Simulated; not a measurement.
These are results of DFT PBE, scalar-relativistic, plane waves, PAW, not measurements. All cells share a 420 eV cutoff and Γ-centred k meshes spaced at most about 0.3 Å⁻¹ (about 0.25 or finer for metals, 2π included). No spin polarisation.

Each guess is relaxed in cell and atoms at zero pressure, on a coarse mesh first where it starts far from rest and then on a converged one. The steps can't lower the symmetry of the start, but it can rise. Energies are static (0 K, no zero-point motion).

Two unrelaxed guesses for Ba2Be:

A.

```yaml
crystal:
  lattice:
    - [-3.36518, 3.36518, 3.04214]
    - [3.36518, -3.36518, 3.04214]
    - [3.36518, 3.36518, -3.04214]
  atoms:
    - { symbol: Ba, position: [0.66271, 0.16271, 0.82542] }
    - { symbol: Ba, position: [0.83729, 0.66271, 0.50000] }
    - { symbol: Ba, position: [0.16271, 0.33729, 0.50000] }
    - { symbol: Ba, position: [0.33729, 0.83729, 0.17458] }
    - { symbol: Be, position: [0.25000, 0.25000, 0.00000] }
    - { symbol: Be, position: [0.75000, 0.75000, 0.00000] }
```

B.

```yaml
crystal:
  lattice:
    - [0.00000, 3.59869, 3.59869]
    - [3.59869, 0.00000, 3.59869]
    - [3.59869, 3.59869, 0.00000]
  atoms:
    - { symbol: Ba, position: [0.25000, 0.25000, 0.25000] }
    - { symbol: Ba, position: [0.75000, 0.75000, 0.75000] }
    - { symbol: Be, position: [0.50000, 0.50000, 0.50000] }
```

Question: Do they relax into the same structure? If not, which is lower?

Answer: No. A ends lower, by 46 meV/atom. A: I4/mcm at 23.0 Å³/atom → I4/mcm at 40.3 Å³/atom; B: Fm-3m at 31.1 Å³/atom → Fm-3m (fluorite type) at 42.1 Å³/atom. Counting all near atoms (those within 1.25 times the shortest distance at each site; a plus sign parts nearer from farther groups), the end of A has Ba 4+6, Be 10 and the end of B has Ba 4+6, Be 8. End of A. Conventional cell: a = 7.999 Å, c = 7.562 Å. Around Ba lie 4 Be at 3.45 Å, 6 Ba at 3.95–4.08 Å and 1 Ba at 4.51 Å; Be is surrounded by 8 Ba at 3.45 Å and 2 Be at 3.78 Å. End of B. Conventional cell: a = 7.966 Å. Ba is surrounded by 4 Be at 3.45 Å and 6 Ba at 3.98 Å; Be is surrounded by 8 Ba at 3.45 Å.

Shaken at random and relaxed again, the end of A came back. Shaken at random and relaxed again, the end of B came back. Even the lowest of the cells shown lies +0.42 eV/atom against the elements. Some types were kept out of the candidates beforehand, so the set may lack a known form.
